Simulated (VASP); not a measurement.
# Au: energy and pressure at two fixed cells

Au, C2/m (no. 12), 1 atom in the cell. LDA (PW92); PAW potentials Au (LDA set).

Second cell: the original cell, with no atom moved and no strain, at 1.03 times its volume.

## Input

INCAR:
```
SYSTEM = Au
  ADDGRID = .True.
  ALGO = Normal
  EDIFF = 1E-8
  ENCUT = 800
  GGA = PW92
  GGA_COMPAT = .False.
  ISIF = 2
  ISMEAR = 1
  KPAR = 2
  LASPH = .True.
  LCHARG = .False.
  LREAL = .False.
  LWAVE = .False.
  NBANDS = 12
  NELM = 150
  PREC = Accurate
  SIGMA = 0.1
```

KPOINTS:
```
Automatic mesh
0
Gamma
  21 21 21
  0 0 0
```

POSCAR.step1:
```
Au
1.0
    0.0000000000      2.0551498253      2.0551498253
    2.0551498253      0.0000000000      2.0551498253
    2.0551498253      2.0551498253      0.0000000000
Au
1
Direct
    0.0000000000      0.0000000000      0.0000000000
```

POSCAR.step2:
```
Au
1.0
    0.0000000000      2.0350000000      2.0350000000
    2.0350000000      0.0000000000      2.0350000000
    2.0757000000      2.0757000000      0.0000000000
Au
1
Direct
    0.0000000000      0.0000000000      0.0000000000
```

Commands (each step's output is kept before the next begins):
```
cat potpaw_LDA.64/Au/POTCAR > POTCAR
cp POSCAR.step1 POSCAR
mpirun -np 2 vasp_std > vasp.out
rm WAVECAR CHG
cp POSCAR.step2 POSCAR
mpirun -np 2 vasp_std > vasp.out
```

## Result

- Energy of the cell in POSCAR.step1 less that of the cell in POSCAR.step2 (eV/atom): 0.0071
- Pressure on the cell in POSCAR.step2 (GPa): -6.0
- Gap of the cell in POSCAR.step2 on the mesh (eV): 0.00

POSCAR.step1 is the original cell, with no atom moved and no strain, at 1.03 times its volume, so the energy difference holds the displacement or strain as well as the volume; POSCAR.step2 is the given cell with its third lattice vector stretched by 2 %, and the other values belong to it.

Limits: The cell is strained on purpose; pressure, forces and gap belong to that cell (POSCAR.step2), and the energy difference is that of POSCAR.step1 less this one, displacement or strain included.

VASP 6.6.1 took 195 s on 2 cores (Intel Xeon 6975P-C (Granite Rapids)), a shared host.
